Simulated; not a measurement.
Computed with an electronic-structure code, DFT PBE, scalar-relativistic, plane waves, PAW. All cells share a 420 eV cutoff and Γ-centred k meshes spaced about 0.3 Å⁻¹ or finer (0.25 for metals, 2π included). No spin polarisation in the final relaxations.

Temperature and zero-point effects are left out. All come from trial cells, and lower structures may exist.

**Question.** Order these relaxed structures of Hf4H3 by energy, lowest first, with the energy over the lowest of them.
1.

Space group I4/mmm (No. 139). a = 4.481 Å, b = 4.481 Å, c = 9.288 Å, α = 90.00°, β = 90.00°, γ = 90.00°
```tsv
atom	site	symmetry	x	y	z
Hf	4e	4mm	0.0000	0.0000	0.2480
Hf	4c	mmm.	0.0000	0.5000	0.0000
H	4d	-4m2	0.0000	0.5000	0.2500
H	2b	4/mmm	0.5000	0.5000	0.0000
```

2.

Space group P-43m (No. 215). a = 4.643 Å, b = 4.643 Å, c = 4.643 Å, α = 90.00°, β = 90.00°, γ = 90.00°
| atom | site | symmetry | x | y | z |
| --- | --- | --- | --- | --- | --- |
| Hf | 4e | .3m | 0.7389 | 0.7389 | 0.7389 |
| H | 3d | -42.m | 0.0000 | 0.0000 | 0.5000 |

3.

Space group R-3m:H (No. 166). a = 3.215 Å, b = 3.215 Å, c = 32.469 Å, α = 90.00°, β = 90.00°, γ = 120.00°
```json
{"atom": "Hf", "site": "6c", "symmetry": "3m", "x": "0.3333", "y": "0.6667", "z": "0.7934"}
{"atom": "Hf", "site": "6c", "symmetry": "3m", "x": "0.3333", "y": "0.6667", "z": "0.9595"}
{"atom": "H", "site": "6c", "symmetry": "3m", "x": "0.3333", "y": "0.6667", "z": "0.8981"}
{"atom": "H", "site": "3a", "symmetry": "-3m", "x": "0.0000", "y": "0.0000", "z": "0.0000"}
```

4.

Space group P-42m (No. 111). a = 4.597 Å, b = 4.597 Å, c = 4.690 Å, α = 90.00°, β = 90.00°, γ = 90.00°
```
atom  site  symmetry       x       y       z
  Hf    4n       ..m  0.2561  0.2561  0.2607
   H    1a      -42m  0.0000  0.0000  0.0000
   H    1c      -42m  0.0000  0.0000  0.5000
   H    1d      -42m  0.5000  0.5000  0.0000
```

**Answer.** 4 (0 meV/atom), 2 (44 meV/atom), 3 (107 meV/atom), 1 (117 meV/atom). Forms: 4 P-42m; 2 P-43m; 3 R-3m; 1 I4/mmm. Counting H atoms around Hf (those within 1.25 times the shortest such distance or 1.15 times the sum of covalent radii, 1.27 where that leaves under three; a plus sign parts nearer from farther groups; a slash parts the counts of unlike sites): cell 4 has Hf 3; cell 2 has Hf 3; cell 3 has Hf 3/1+3; cell 1 has Hf 4/5.

For metals, differences of a few meV/atom aren't resolved. Spin–orbit coupling, which can matter for Hf, is left out. With hydrogen, zero-point motion can shift such differences by 10 meV/atom or more. A magnetic state wasn't ruled out in cells without spin, among them P-42m, P-43m, R-3m, I4/mmm. With atoms moved at random, P-42m came back. Without a clear test, and held by symmetry: P-43m, R-3m and I4/mmm. Some types were kept out of the candidates beforehand, so the set may lack a known form.

Timing: 8 of the runs behind this (PBE cell relaxation; inputs of 7 atoms) took 45 s to 6.6 min of wall time each (median 2 min), on one thread of AMD EPYC 7R43 (Zen 3). Launch command: `dft run input.yaml --threads 1 --pin off --max-ram 2560MiB --backend cpu --events-out ev --progress --plain --runs-dir out`. The hosts were shared, so the times are rough. The program was a development build.
